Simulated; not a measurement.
What DFT gives for TiPd₂

```yaml
crystal:
  lattice:
    - [0.00000, 3.50256, 3.50256]
    - [3.50256, 0.00000, 3.50256]
    - [3.50256, 3.50256, 0.00000]
  atoms:
    - { symbol: Pd, position: [0.50000, 0.50000, 0.50000] }
    - { symbol: Pd, position: [0.00000, 0.50000, 0.50000] }
    - { symbol: Pd, position: [0.50000, 0.50000, 0.00000] }
    - { symbol: Pd, position: [0.50000, 0.00000, 0.50000] }
    - { symbol: Ti, position: [0.12500, 0.12500, 0.12500] }
    - { symbol: Ti, position: [0.87500, 0.87500, 0.87500] }
```

The numbers come from plane-wave PAW DFT: PBE, no spin polarisation, 420 eV, 8×8×8 Γ-centred k points, fermi-dirac occupations (width 0.1204 eV). Nothing was relaxed.

Question: Is there a gap?

Answer: It is a metal, with about 7 states/eV a cell as the mean within 0.25 eV of the Fermi level, mostly Ti d (69 %) and Pd d (18 %).

Question: Describe some of the short contacts.

Answer: Pd–Pd at 2.48 Å: least valence density 0.51 e/Å³ and ELF 0.23 there. Pd–Ti at 2.90 Å: least valence density 0.21 e/Å³ and ELF 0.19 there. Ti–Ti at 3.03 Å: least valence density 0.16 e/Å³ and ELF 0.24 there. These are pseudo-fields; inside the PAW spheres they differ from the all-electron ones.

Question: Give the Bader charges.

Answer: Bader charges in e: Ti +1.29, Pd -0.65. In the mean Ti gives up most and Pd takes most.

Question: What is the formation energy?

Answer: -0.06 eV an atom against the elements' usual phases (free molecules for gases, crystals otherwise, with no correction for O₂ or N₂), so it is bound against them; other compounds may still compete. Relaxing would lower it.

Question: What does the stress say?

Answer: The pressure is 30.7 GPa (compression positive), so with the atoms held at these fractions the cell would first expand.

Origin: a known structure type with other elements, at an estimated volume, so it need not be a known compound. Caveats: atoms or cell far from equilibrium.

The run behind this (6 atoms in its input) took 42 s (wall time) on one thread (processor not recorded). Command: `dft run input.yaml --threads 1 --pin off --max-ram 2560MiB --backend cpu --events-out ev --progress --plain --runs-dir out`. The program was a development build.
